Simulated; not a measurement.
**Calculated field gradients at the nuclei for Si₂N₂O at a changed volume**

The cell is a measured structure from the Crystallography Open Database (COD), relaxed with PBE at fixed cell and then changed (volume scaled by 1.04, ions relaxed).

```
CELL_PARAMETERS angstrom
4.49286 -2.78264 0.00000
4.49286 2.78264 0.00000
0.00000 0.00000 4.91281
ATOMIC_POSITIONS crystal
Si 0.02772 0.32698 0.27530
Si 0.97228 0.67302 0.77530
Si 0.67302 0.97228 0.27530
Si 0.32698 0.02772 0.77530
N 0.09760 0.34386 0.61868
N 0.90240 0.65614 0.11868
N 0.65614 0.90240 0.61868
N 0.34386 0.09760 0.11868
O 0.79416 0.20584 0.22805
O 0.20584 0.79416 0.72805
```

Atoms are numbered from 1 in the order listed; like atoms form one site, named after its first atom.

Computed with an electronic-structure code: DFT, PBE, plane waves and PAW, scalar-relativistic, 420 eV cutoff, Γ-centred 7×7×6 k-points, Fermi–Dirac smearing 0.02 eV.

Conventions: |V_zz| ≥ |V_yy| ≥ |V_xx|, η = (V_xx − V_yy)/V_zz, C_Q = eQV_zz/h. Directions are in the Cartesian axes of the cell vectors above, for the atom listed; none is given where the gradient is under 0.02 or η is above 0.95.

```json
{"site": "Si", "first atom": "1", "first shell": "1 O at 1.64 Å, 3 N at 1.74–1.75 Å", "V_zz (10²¹ V/m²)": "-0.77", "η": "0.75", "direction of V_zz (x, y, z)": "-0.23 -0.45 0.86"}
{"site": "N", "first atom": "5", "first shell": "3 Si at 1.74–1.75 Å", "V_zz (10²¹ V/m²)": "-5.10", "η": "0.06", "direction of V_zz (x, y, z)": "0.87 -0.42 -0.26"}
{"site": "O", "first atom": "9", "first shell": "2 Si at 1.64 Å, angle 153°", "V_zz (10²¹ V/m²)": "9.62", "η": "0.06", "direction of V_zz (x, y, z)": "1.00 0.00 0.00"}
```

At N V_zz stands upright on the plane through its three neighbours (within 2°). At O V_zz runs parallel to the line that joins its two neighbours (within 1°).

The relaxation (6 steps) took 24 s of wall time (90 s of CPU time) and 0.62 GiB at its peak, on 4 threads of Intel Xeon Platinum 8488C (Sapphire Rapids) (x86_64; 16 cores open to the job, memory cap 8.0 GiB, no GPU), a shared host with a load of 0.4 a core.
